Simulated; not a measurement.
Level of theory: DFT PBE, scalar-relativistic, plane waves, PAW. All cells share a 420 eV cutoff and Γ-centred k meshes spaced at most about 0.3 Å⁻¹ (about 0.25 or finer for metals, 2π included). No spin polarisation.

These are static total energies at zero pressure.

Two relaxed structures of ScGa5N6:

A.

```cif
data_structure
_symmetry_space_group_name_H-M 'P4/mmm'
_symmetry_Int_Tables_number 123
_cell_length_a 3.0738
_cell_length_b 3.0738
_cell_length_c 12.8083
_cell_angle_alpha 90.000
_cell_angle_beta 90.000
_cell_angle_gamma 90.000
_cell_volume 121.01
loop_
_atom_site_label
_atom_site_type_symbol
_atom_site_symmetry_multiplicity
_atom_site_Wyckoff_symbol
_atom_site_fract_x
_atom_site_fract_y
_atom_site_fract_z
_atom_site_occupancy
Sc1 Sc 1 c 0.50000 0.50000 0.00000 1
Ga1 Ga 2 g 0.00000 0.00000 0.82693 1
Ga2 Ga 2 h 0.50000 0.50000 0.33623 1
Ga3 Ga 1 b 0.00000 0.00000 0.50000 1
N1 N 2 g 0.00000 0.00000 0.66395 1
N2 N 2 h 0.50000 0.50000 0.82502 1
N3 N 1 a 0.00000 0.00000 0.00000 1
N4 N 1 d 0.50000 0.50000 0.50000 1
```

B.

```cif
data_structure
_symmetry_space_group_name_H-M 'Pmmm'
_symmetry_Int_Tables_number 47
_cell_length_a 3.0452
_cell_length_b 4.3633
_cell_length_c 9.0888
_cell_angle_alpha 90.000
_cell_angle_beta 90.000
_cell_angle_gamma 90.000
_cell_volume 120.77
loop_
_atom_site_label
_atom_site_type_symbol
_atom_site_symmetry_multiplicity
_atom_site_Wyckoff_symbol
_atom_site_fract_x
_atom_site_fract_y
_atom_site_fract_z
_atom_site_occupancy
Sc1 Sc 1 c 0.00000 0.00000 0.50000 1
Ga1 Ga 2 q 0.00000 0.00000 0.16545 1
Ga2 Ga 2 t 0.50000 0.50000 0.32987 1
Ga3 Ga 1 f 0.50000 0.50000 0.00000 1
N1 N 2 r 0.00000 0.50000 0.16632 1
N2 N 2 s 0.50000 0.00000 0.32447 1
N3 N 1 g 0.00000 0.50000 0.50000 1
N4 N 1 b 0.50000 0.00000 0.00000 1
```

**Question.** Which arrangement of the elements on these sites is preferred, and by what margin?

**Answer.** They are level within the accuracy (2 meV/atom apart, with A the lower in these runs). The two share one framework of sites and differ in which element sits where. A has Sc and Ga ordered on rock salt sites, space group P4/mmm (No. 123), 10.1 Å³/atom and no gap on its mesh; B has Sc and Ga ordered on rock salt sites, space group Pmmm (No. 47), 10.1 Å³/atom and no gap. Counting N atoms around Ga and Sc (those within 1.25 times the shortest such distance or 1.15 times the sum of covalent radii, 1.27 where that leaves under three), A and B both have Sc 6, Ga 6. In A, around Sc lie 6 N at 2.17–2.24 Å, 4 Sc at 3.07 Å and 8 Ga at 3.10 Å; around Ga on a site of symmetry 4mm lie 6 N at 2.09–2.22 Å, 8 Ga at 3.02–3.07 Å and 4 Sc at 3.10 Å; N on a site of symmetry 4mm is surrounded by 6 Ga at 2.09–2.17 Å; 5 more sites not described. In B, around Sc lie 6 N at 2.18–2.21 Å, 10 Ga at 3.04–3.08 Å and 2 Sc at 3.05 Å; around Ga on a site of symmetry mm2 lie 6 N at 2.10–2.18 Å, 11 Ga at 3.01–3.06 Å and 1 Sc at 3.04 Å; N on a site of symmetry mm2 has 6 Ga at 2.13–2.18 Å; 5 more sites not described. Both come from invented guesses. The lowest form computed isn't among them: it has Sc and Ga ordered on rock salt sites, space group P-3m1 (No. 164), 10.0 Å³/atom and lies 6 meV/atom below the best shown.

The k mesh leaves some 4 meV/atom of noise in the energy of each metallic cell. Cells relaxed within their symmetry can be saddle points.
